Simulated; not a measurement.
# Hf2Sb (P4/mmm): convergence with k mesh

Aim: find how far k mesh must go before the results for Hf2Sb settle, at PBE. This setting moves, with any that are tied to it; all else stays.

Everything below comes from runs of the program. Logs are shortened: lines on timing, memory, paths and dates and some standing lists are left out, and cuts for length are marked.

## Step 1: The crystal as given

It takes space group P4/mmm (No. 123, tetragonal). Conventional cell: a = 4.645 Å, b = 4.645 Å, c = 3.063 Å, α = 90.00°, β = 90.00°, γ = 90.00°. Around Hf (site symmetry mmm) lie 4 Sb at 2.78 Å and 2 Hf at 3.06 Å. Sb (site symmetry 4/mmm) has 8 Hf at 2.78 Å and 2 Sb at 3.06 Å as nearest neighbours.

The cell was built by a generator and needn't be a form met in nature.

## Step 2: With k mesh 2 × 2 × 3

Input file input.yaml:

```yaml
crystal:
  lattice:
    - [4.64470112, 0.0, 0.0]
    - [0.0, 4.64470112, 0.0]
    - [0.0, 0.0, 3.06273756]
  atoms:
    - { symbol: Hf, position: [0.5, 0.0, 0.5] }
    - { symbol: Hf, position: [0.0, 0.5, 0.5] }
    - { symbol: Sb, position: [0.0, 0.0, 0.0] }
hamiltonian:
  xc: pbe
  pseudopotentials: { kind: nc }
kpoints:
  mp_grid: { grid: [2, 2, 3] }
scf:
  occupations: { method: fermi_dirac, width: 0.1 }
output:
  forces: true
  stress: true
  eigenvalues: true
```

Potentials or basis: NC.

On the command line:

```sh
$ dft run input.yaml --threads 2 --pin off --max-ram 5632MiB --backend cpu --events-out ev --progress --plain --runs-dir out
```

Wall time 2.6 s (2 threads of Arm Neoverse V1, shared host); peak memory 0.41 GiB.

What came out:

| Property | Result |
| --- | --- |
| Free energy | -17058.6652 eV |
| Pressure | 18.7 GPa |
| Band gap on the k mesh | none (metal or under the smearing width) |

## Step 3: With k mesh 3 × 3 × 4

input.yaml, as its differences from that of step 2:

```diff
@@ -13,3 +13,3 @@
 kpoints:
-  mp_grid: { grid: [2, 2, 3] }
+  mp_grid: { grid: [3, 3, 4] }
 scf:
```

Potentials or basis: NC.

On the command line:

```sh
$ dft run input.yaml --threads 2 --pin off --max-ram 5632MiB --backend cpu --events-out ev --progress --plain --runs-dir out
```

Run time: 4.1 s. Hardware: 2 threads of Arm Neoverse V1, shared host; peak memory 0.43 GiB.

What came out:

```
Free energy            : -17058.6166 eV
Pressure               : 20.0 GPa
Band gap on the k mesh : none (metal or under the smearing width)
```

## Step 4: With k mesh 4 × 4 × 5

input.yaml, as its differences from that of step 3:

```diff
@@ -13,3 +13,3 @@
 kpoints:
-  mp_grid: { grid: [3, 3, 4] }
+  mp_grid: { grid: [4, 4, 5] }
 scf:
```

On the command line:

```sh
$ dft run input.yaml --threads 2 --pin off --max-ram 5632MiB --backend cpu --events-out ev --progress --plain --runs-dir out
```

Run time: 7.8 s. Hardware: 2 threads of Arm Neoverse V1, shared host; peak memory 0.46 GiB.

Results:

* Free energy: -17058.6246 eV
* Pressure: 20.3 GPa
* Band gap on the k mesh: none (metal or under the smearing width)

## Step 5: With k mesh 4 × 4 × 6

input.yaml, as its differences from that of step 4:

```diff
@@ -13,3 +13,3 @@
 kpoints:
-  mp_grid: { grid: [4, 4, 5] }
+  mp_grid: { grid: [4, 4, 6] }
 scf:
```

On the command line:

```sh
$ dft run input.yaml --threads 2 --pin off --max-ram 5632MiB --backend cpu --events-out ev --progress --plain --runs-dir out
```

Run time: 10 s. Hardware: 2 threads of Arm Neoverse V1, shared host; peak memory 0.5 GiB.

Results:

```
Free energy            : -17058.6817 eV
Pressure               : 19.7 GPa
Band gap on the k mesh : none (metal or under the smearing width)
```

## Step 6: With k mesh 5 × 5 × 8

input.yaml, as its differences from that of step 5:

```diff
@@ -13,3 +13,3 @@
 kpoints:
-  mp_grid: { grid: [4, 4, 6] }
+  mp_grid: { grid: [5, 5, 8] }
 scf:
```

Potentials or basis: NC.

On the command line:

```sh
$ dft run input.yaml --threads 2 --pin off --max-ram 5632MiB --backend cpu --events-out ev --progress --plain --runs-dir out
```

Wall time 15 s (2 threads of Arm Neoverse V1, shared host); peak memory 0.53 GiB.

It converged, with:

| Property | Result |
| --- | --- |
| Free energy | -17058.6781 eV |
| Pressure | 19.5 GPa |
| Band gap on the k mesh | none (metal or under the smearing width) |

## Step 7: With k mesh 7 × 7 × 10

input.yaml, as its differences from that of step 6:

```diff
@@ -13,3 +13,3 @@
 kpoints:
-  mp_grid: { grid: [5, 5, 8] }
+  mp_grid: { grid: [7, 7, 10] }
 scf:
```

On the command line:

```sh
$ dft run input.yaml --threads 2 --pin off --max-ram 5632MiB --backend cpu --events-out ev --progress --plain --runs-dir out
```

Run time: 29 s. Hardware: 2 threads of Arm Neoverse V1, shared host; peak memory 0.67 GiB.

The run converged. Its results:

```
Free energy            : -17058.6755 eV
Pressure               : 19.7 GPa
Band gap on the k mesh : none (metal or under the smearing width)
```

## Step 8: With k mesh 8 × 8 × 12

input.yaml, as its differences from that of step 7:

```diff
@@ -13,3 +13,3 @@
 kpoints:
-  mp_grid: { grid: [7, 7, 10] }
+  mp_grid: { grid: [8, 8, 12] }
 scf:
```

On the command line:

```sh
$ dft run input.yaml --threads 2 --pin off --max-ram 5632MiB --backend cpu --events-out ev --progress --plain --runs-dir out
```

It took 53 s on 2 threads of Arm Neoverse V1, shared host; peak memory 0.89 GiB.

It converged, with:

```yaml
Free_energy: -17058.6855 eV
Pressure: 19.5 GPa
Band_gap_on_the_k_mesh: none (metal or under the smearing width)
```

## Step 9: With k mesh 10 × 10 × 14

input.yaml, as its differences from that of step 8:

```diff
@@ -13,3 +13,3 @@
 kpoints:
-  mp_grid: { grid: [8, 8, 12] }
+  mp_grid: { grid: [10, 10, 14] }
 scf:
```

Potentials or basis: NC.

On the command line:

```sh
$ dft run input.yaml --threads 2 --pin off --max-ram 5632MiB --backend cpu --events-out ev --progress --plain --runs-dir out
```

The program printed:

```text
Warning: RAYON_NUM_THREADS=2 ignored (pool sized by the plan → 2); use --threads N
Engine: dft, aarch64-unknown-linux-gnu
Pseudopotentials: kind: nc
Pseudopotential: Hf, nc, valence charge 26, recommended cutoff 1143 eV (normal), Hf.nc.paw
Pseudopotential: Sb, nc, valence charge 15, recommended cutoff 1088.45545 eV (normal), Sb.nc.paw
Functional definition: PBE
  parameter kappa = 0.804
  parameter beta = 0.06672455060314922
  exchange = pbe_x(kappa = kappa, mu = beta*pi^2/3)
  correlation = pbe_c(beta = beta)
Crystal: 3 atoms, lattice volume = 66.073 Å³
Basis set: ecut = 1143 eV, 5781 PW (Γ), exchange–correlation on 108×108×72 points (8 copies of the dense FFT grid, shifted against one another)
Bands: 41, of which v1, the nominal top of the filled ones, is band 34 counted from 1 (33 counted from 0)
Symmetry: 16 space group operations
Space group: P4/mmm (ITA 123), of the structure as read, at distance tolerance 4.0e-5 Å
k-points: 168 of 1400
Non-local potential: Hf, projectors of the file, l = 0: 2, l = 1: 2, l = 2: 2, l = 3: 2
Non-local potential: Sb, projectors of the file, l = 0: 3, l = 1: 3, l = 2: 2, l = 3: 2
Initial density: superposition of atomic densities (chi_scale 0.1, normalization cell, long waves kept (reshape's long-wave potential 0.00 eV rms))
Initial wavefunctions: pseudopotential atomic-orbital guess
Functional: x = pbe(κ = 0.804, μ = 0.2195149727645171), c = pbe(β = 0.06672455060314922)
SCF iter   1: F=—  HF=-17060.131966 eV  |F-HF|=—  |Δ(HF+E_count)|=         —  Δρ=6.13e-2  dr2=4.14e0  ethr=3.10e-3  ⟨swp⟩=10.1  Hψ=34663  notcnv=0
[... 14 lines left out ...]
E sigma→0 (E₀):  -17058.643359 eV
Entropy (-TS):   -0.072561 eV (-24.187 meV/atom)
Fermi energy:    19.150304 eV
--- Per-component energies (eV) ---
  E_band       = -8.056837
  E_kinetic    = 9168.461431
  E_local      = -13457.044424  (includes V_loc(G=0)·N_el)
  E_nonlocal   = -3992.465380
  E_hartree    = 5055.645982
  E_xc         = -2760.832383
  E_vxc        = -1838.290690  (∫ρ·V_xc dr)
  E_ewald      = -11072.372304
  E_smearing   = -0.072561  (= −TS)
  E_closure    = -0.000000  (closes the sum)
  Σ components = -17058.679640   (vs F -17058.679640, Δ=0.00e0)
--- Forces (eV/Å), atoms counted from 1 ---
  atom   1  Hf     0.00000000    -0.00000000    -0.00000000
  atom   2  Hf     0.00000000     0.00000000     0.00000000
  atom   3  Sb    -0.00000000     0.00000000     0.00000000
  max |Σ_I F_I| component: 2.18e-27 eV/Å
--- Stress (GPa, compression-positive) ---
       14.092384      -0.000000       0.000000
       -0.000000      14.092384       0.000000
        0.000000       0.000000      30.538300
  P = ⅓ Tr σ = 19.5744 GPa (195.744 kbar)
--- Band table (eV; the first three rows and the last of 168) ---
  k-point 0: bands = ["-42.8026", "-42.7760", "-11.7204", "-11.7204", "-11.3463", "-11.3463", "-11.2148", "-11.1594", "-10.2289", "-10.1185", "-10.1185", "-10.0962", "-10.0156", "6.2436", "7.2542", "7.2702", "7.2902", "7.2902", "7.2942", "7.2942", "7.2957", "7.3145", "7.3145", "7.3219", "7.3329", "7.3329", "7.3715", "7.3923", "15.4700", "16.2951", "16.2951", "17.0607", "17.4056", "17.6363", "21.6373", "21.6373", "22.5296", "22.7094", "23.7866", "23.7866", "24.8068"]
  k-point 1: bands = ["-42.8010", "-42.7744", "-11.7239", "-11.7239", "-11.3443", "-11.3443", "-11.2493", "-11.1986", "-10.2170", "-10.1114", "-10.1114", "-10.0858", "-10.0152", "6.3392", "7.2577", "7.2698", "7.2913", "7.2913", "7.2948", "7.2959", "7.2959", "7.3147", "7.3147", "7.3214", "7.3342", "7.3342", "7.3679", "7.3885", "15.5650", "16.1882", "16.1882", "17.2717", "17.4472", "17.6247", "21.7167", "21.7167", "21.8709", "22.7218", "23.3179", "23.3179", "24.8218"]
  k-point 2: bands = ["-42.7964", "-42.7700", "-11.7337", "-11.7337", "-11.3446", "-11.3385", "-11.3385", "-11.3041", "-10.1843", "-10.0915", "-10.0915", "-10.0603", "-10.0140", "6.6145", "7.2687", "7.2757", "7.2924", "7.2941", "7.2941", "7.3011", "7.3011", "7.3156", "7.3156", "7.3202", "7.3383", "7.3383", "7.3593", "7.3786", "15.8189", "15.9019", "15.9019", "17.4156", "17.5673", "17.8932", "20.9274", "21.9407", "21.9407", "22.5009", "22.5009", "22.7569", "24.8643"]
  k-point 167: bands = ["-42.7567", "-42.7567", "-11.7926", "-11.7926", "-11.7673", "-11.5170", "-11.3860", "-11.1999", "-10.1887", "-10.1887", "-10.0932", "-10.0200", "-10.0082", "7.2442", "7.2442", "7.2748", "7.2881", "7.2881", "7.2906", "7.3242", "7.3264", "7.3264", "7.3280", "7.3374", "7.3441", "7.3658", "7.3726", "9.0986", "14.0350", "16.7804", "17.1587", "17.1587", "17.3675", "17.3675", "19.9733", "21.3332", "21.3332", "21.4502", "22.2241", "24.3674", "25.2837"]
```

Run time: 83 s. Hardware: 2 threads of Arm Neoverse V1, shared host; peak memory 1.2 GiB.

What came out:

- Free energy: -17058.6796 eV
- Pressure: 19.6 GPa
- Band gap on the k mesh: none (metal or under the smearing width)

## Step 10: Result

| k mesh | energy less the tightest run, at zero smearing (meV/atom) | pressure (GPa) | SCF cycles | CPU time (s) | peak memory (GiB) |
| --- | --- | --- | --- | --- | --- |
| 2 × 2 × 3 | 13.85 | 18.71 | 7 | 5 | 0.41 |
| 3 × 3 × 4 | 25.45 | 19.95 | 8 | 8.1 | 0.43 |
| 4 × 4 × 5 | 20.24 | 20.35 | 8 | 15 | 0.46 |
| 4 × 4 × 6 | 1.74 | 19.66 | 9 | 20 | 0.5 |
| 5 × 5 × 8 | 0.78 | 19.47 | 8 | 30 | 0.53 |
| 7 × 7 × 10 | 2.20 | 19.69 | 8 | 58 | 0.67 |
| 8 × 8 × 12 | -3.10 | 19.49 | 9 | 100 | 0.89 |
| 10 × 10 × 14 | 0.00 | 19.57 | 8 | 160 | 1.2 |

Against the tightest run, the pressure stays within 0.1 GPa from 8 × 8 × 12 on. Not settled before the last step: the energy (to 1 meV/atom). Meshes of other sizes hit other points, so gaps and Fermi surfaces needn't settle smoothly. The tightest run that finished is the yardstick and may itself not be fully converged.

Caveats: so large a pressure means that the cell lies far from this level's equilibrium, or that cutoff or potentials fall short.
